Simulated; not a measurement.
This Sc3Al2N5 structure is the end of a relaxation. The cell was found from a structure generator's guess, not taken from experiment.

Computed with DFT PBE, scalar-relativistic, plane waves, PAW. Cutoff 420 eV, Γ-centred mesh, Gaussian smearing, no spin polarisation.

```
CELL_PARAMETERS angstrom
-1.54995 1.54995 10.87332
1.54995 -1.54995 10.87332
1.54995 1.54995 -10.87332
ATOMIC_POSITIONS crystal
Sc 0.19704 0.19704 0.00000
Sc 0.80296 0.80296 0.00000
Sc 0.00000 0.00000 0.00000
Al 0.59872 0.59872 0.00000
Al 0.40128 0.40128 0.00000
N 0.69515 0.69515 0.00000
N 0.30485 0.30485 0.00000
N 0.90111 0.90111 0.00000
N 0.50000 0.50000 0.00000
N 0.09889 0.09889 0.00000
```

Formation energies are uncorrected and refer to the elements' standard structures at the same level (N₂ as a molecule).

**Question.** Find its symmetry and describe it.

**Answer.** I4/mmm (No. 139), with Sc and Al ordered on rock salt sites. Conventional cell: a = 3.100 Å, c = 21.747 Å. Sc on a site of symmetry 4mm has 5 N at 2.13–2.19 Å, 1 N at 2.34 Å, 4 Al at 3.06 Å and 8 Sc at 3.10–3.18 Å; Sc on a site of symmetry 4/mmm is surrounded by 6 N at 2.15–2.19 Å, 8 Al at 3.07 Å and 4 Sc at 3.10 Å; around Al lie 6 N at 2.10–2.19 Å and 8 Sc at 3.06–3.07 Å; around N on a site of symmetry 4mm lie 1 Al at 2.10 Å, 4 Sc at 2.19 Å and 1 Sc at 2.34 Å; 2 more sites not described.

**Question.** What is its formation energy per atom?

**Answer.** −1.472 eV/atom. Whether it is stable depends on the other phases of the system, which aren't compared here.

**Question.** Is it a metal?

**Answer.** No, the gap on the 16×16×16 mesh is 0.35 eV.

The last run used a 16×16×16 mesh for its 10-atom cell and Gaussian smearing of 0.02 eV. Kohn–Sham gaps at this level usually fall short of measured ones. Small gaps are read on the mesh alone, and bands can cross between its points. Symmetry constrained the relaxation, so the result can be a saddle point.

Wall-clock times with 10 atoms in the input, where recorded: PBE single point, 4.8 s; PBE cell relaxation (2 runs), 33 s to 2.9 min each. They ran on 4 threads of AMD EPYC 7R43 (Zen 3). Launch command: `dft run input.yaml --threads 4 --pin off --max-ram 8192MiB --backend cpu --events-out ev --progress --plain --runs-dir out`. Each time covers all that its run computed. The hosts were shared, so the times are rough. The program was a development build.
